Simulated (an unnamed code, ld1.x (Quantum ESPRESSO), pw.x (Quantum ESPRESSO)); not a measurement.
**Si: does the TM potential hold in the solid?**

silicon, norm-conserving Troullier–Martins (Kleinman–Bylander form), made with ld1.x (Quantum ESPRESSO) 7.5 (LDA (PW92), scalar-relativistic). Core [Ne], reference 3s2 3p2. Waves: 3s (bound): rc 1.60 bohr; 3d channel at 0.05 Ry: rc 2.30 bohr; 3p (bound): rc 2.30 bohr. Local part: the p channel. Core correction: none.

Atomic tests: cutoffs needed: 15 Ry and 40 Ry (the cutoffs (Ry, on a coarse ladder) from which the occupation-weighted sum of valence levels, in a spherical-Bessel basis at the reference potential, stays within 10 and 1 mRy of its value at 400 Ry); ghost test: no extra level below or beside the all-electron valence levels (s, d, p, f tested) (spherical-Bessel basis up to 400 Ry, 20 bohr box); largest excitation error: +223 meV (all-electron minus pseudo) for 3s1 3p0, out of 7 test configurations.

Crystal test: sc Si in pw.x 7.5, no spin, 13³ k-points, Fermi–Dirac smearing 0.01 Ry, cutoffs 50/200 Ry. The reference is all-electron LAPW (unnamed code) with the same functional, mesh and smearing; V0 and B0 come from Birch–Murnaghan fits to the pressures at five volumes. Errors are pseudo minus all-electron; Δ is the rms difference of the E(V) curves that follow from these fits, minima aligned, over ±6 % about the mean V0. Mesh and smearing are coarse, so the numbers serve the comparison and aren't converged zero-temperature values; the lattice is a test structure that the element need not adopt.

| V (Å³/atom) | P all-electron (GPa) | P pseudo (GPa) |
| --- | --- | --- |
| 14.919 | 6.32 | 5.71 |
| 15.311 | 3.01 | 2.49 |
| 15.704 | 0.11 | -0.34 |
| 16.097 | -2.43 | -2.82 |
| 16.489 | -4.66 | -4.99 |

All-electron: a0 = 2.505 Å (V0 = 15.72 Å³/atom), B0 = 108.0 GPa.

Pseudopotential: mean pressure error (GPa): -0.46; a0 (Å): 2.502; a0 error (%): -0.14; B0 error (%): -0.7; Δ (meV/atom): 1.6.

At the middle volume, how do free energy and pressure move when the wave cutoff is lowered (ecutrho kept at four times it)?

```csv
cutoff (Ry),shift of F (meV/atom),shift of P (GPa)
22,+62.8,-0.48
30,+27.4,-0.92
40,+2.5,-0.24
```

Input at the middle volume:

```
&control
  calculation='scf', prefix='x', pseudo_dir='./', outdir='./tmp', tstress=.true., disk_io='none'
/
&system
  ibrav=0, nat=1, ntyp=1, ecutwfc=50, ecutrho=200, nbnd=9,
  occupations='smearing', smearing='fd', degauss=0.01
/
&electrons
  conv_thr=1e-09, mixing_beta=0.4, electron_maxstep=70
/
ATOMIC_SPECIES
Si 1.0 Si.UPF
CELL_PARAMETERS angstrom
  2.50420625 0.00000000 0.00000000
  0.00000000 2.50420625 0.00000000
  0.00000000 0.00000000 2.50420625
ATOMIC_POSITIONS crystal
Si 0.0000 0.0000 0.0000
K_POINTS automatic
13 13 13 0 0 0
```

```bash
pw.x < Si.scf.in > Si.scf.out
```

Lines of the output:

```
Message from routine setup:
     using ibrav=0 with symmetry is DISCOURAGED, use correct ibrav instead
     lattice parameter (alat)  =       4.7323  a.u.
     unit-cell volume          =     105.9758 (a.u.)^3
     number of electrons       =         4.00
     number of Kohn-Sham states=            9
     kinetic-energy cutoff     =      50.0000  Ry
     charge density cutoff     =     200.0000  Ry
     scf convergence threshold =      1.0E-09
     Exchange-correlation= PW
     number of k points=    84  Fermi-Dirac smearing, width (Ry)=  0.0100
     iteration #  1     ecut=    50.00 Ry     beta= 0.40
     total energy              =      -7.91875440 Ry
     estimated scf accuracy    <       0.00364180 Ry
     iteration #  2     ecut=    50.00 Ry     beta= 0.40
     total energy              =      -7.91877267 Ry
     estimated scf accuracy    <       0.00131070 Ry
     iteration #  3     ecut=    50.00 Ry     beta= 0.40
     total energy              =      -7.91877339 Ry
     estimated scf accuracy    <       0.00000003 Ry
     iteration #  4     ecut=    50.00 Ry     beta= 0.40
     total energy              =      -7.91877341 Ry
     estimated scf accuracy    <          6.7E-09 Ry
     iteration #  5     ecut=    50.00 Ry     beta= 0.40
     the Fermi energy is     8.9891 ev
!    total energy              =      -7.91877341 Ry
     estimated scf accuracy    <          1.6E-10 Ry
     smearing contrib. (-TS)   =      -0.00203322 Ry
     The total energy is F=E-TS. E is the sum of the following terms:
     one-electron contribution =       3.97422256 Ry
     hartree contribution      =       0.12931667 Ry
     xc contribution           =      -2.42724735 Ry
     ewald contribution        =      -9.59303206 Ry
     convergence has been achieved in   5 iterations
          total   stress  (Ry/bohr**3)                   (kbar)     P=       -3.43
     Message from routine punch:
     Nothing written, as per user request (disk_io='none')
```

The 8 pw.x runs together took about 25 s on one core of a shared server CPU.
